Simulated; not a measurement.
Computed with DFT PBE, scalar-relativistic, plane waves, PAW. Cutoff 420 eV, Γ-centred meshes of about 0.25 Å⁻¹ or finer for metals and 0.3 Å⁻¹ for insulators (2π included), Gaussian smearing. No spin polarisation.

Temperature and zero-point effects are left out.

Compare these two cells of MgIr4C3, each relaxed at this level.

1.

Space group I4/mmm (No. 139). a = 6.552 Å, b = 6.552 Å, c = 5.997 Å, α = 90.00°, β = 90.00°, γ = 90.00°
```
atom  site  symmetry       x       y       z
  Mg    2b     4/mmm  0.0000  0.0000  0.5000
  Ir    8i      m2m. 0.6969  0.0000  0.0000
   C    4d      -4m2  0.0000  0.5000  0.2500
   C    2a     4/mmm  0.0000  0.0000  0.0000
```

2.

Space group P4/mmm (No. 123). a = 3.824 Å, b = 3.824 Å, c = 6.444 Å, α = 90.00°, β = 90.00°, γ = 90.00°
| atom | site | symmetry | x | y | z |
| --- | --- | --- | --- | --- | --- |
| Mg | 1b | 4/mmm | 0.0000 | 0.0000 | 0.5000 |
| Ir | 4i | 2mm. | 0.5000 | 0.0000 | 0.2152 |
| C | 1a | 4/mmm | 0.0000 | 0.0000 | 0.0000 |
| C | 2h | 4mm | 0.5000 | 0.5000 | 0.3762 |

Question: Which form is favoured at zero pressure, and by what margin per atom?

Answer: Cell 1 is lower, by 40 meV/atom. Cell 1 has space group I4/mmm (No. 139), 16.1 Å³/atom and no gap on its mesh; cell 2 has space group P4/mmm (No. 123), 11.8 Å³/atom and no gap. Counting C atoms around Ir and Mg (those within 1.25 times the shortest such distance or 1.15 times the sum of covalent radii, 1.27 where that leaves under three; a plus sign parts nearer from farther groups; the shortest distance is added where it exceeds 1.18 times the sum of covalent radii), cell 1 has Mg 2+8 from 3.0 Å, Ir 3 and cell 2 has Mg 8+2 from 2.8 Å, Ir 4. Cell 2 holds C–C pairs (shortest 1.59 Å); in cell 1 the shortest C–C distance is 3.00 Å. The lower one is the more open, so pressure narrows the difference. Even the lower one lies +0.63 eV/atom against the reference forms of the elements (uncorrected), so neither is stable at this level. Both come from trial cells of a structure search, whose lowest cell (P4mm, 16.0 Å³/atom) lies 70 meV/atom below the lower of the two.

These runs have no spin–orbit coupling, which can matter for Ir. Trial moments fell under 0.15 μB along the way in I4/mmm and P4/mmm; another start might hold them. Cells relaxed within their symmetry can be saddle points. Some structure types and database cells were kept out of the candidates from the start, so a known form may be missing.

Wall-clock times with 8 atoms in the input, where recorded: PBE single point (2 runs), 13 to 14 s each; PBE cell relaxation (3 runs), 76 s to 1.9 min each. They ran on one thread of Intel Xeon Platinum 8488C (Sapphire Rapids). Launch command: `dft run input.yaml --threads 1 --pin off --max-ram 2560MiB --backend cpu --events-out ev --progress --plain --runs-dir out`. The times give a sense of scale, and aren't a controlled comparison. The hosts were shared, and the program was a development build.
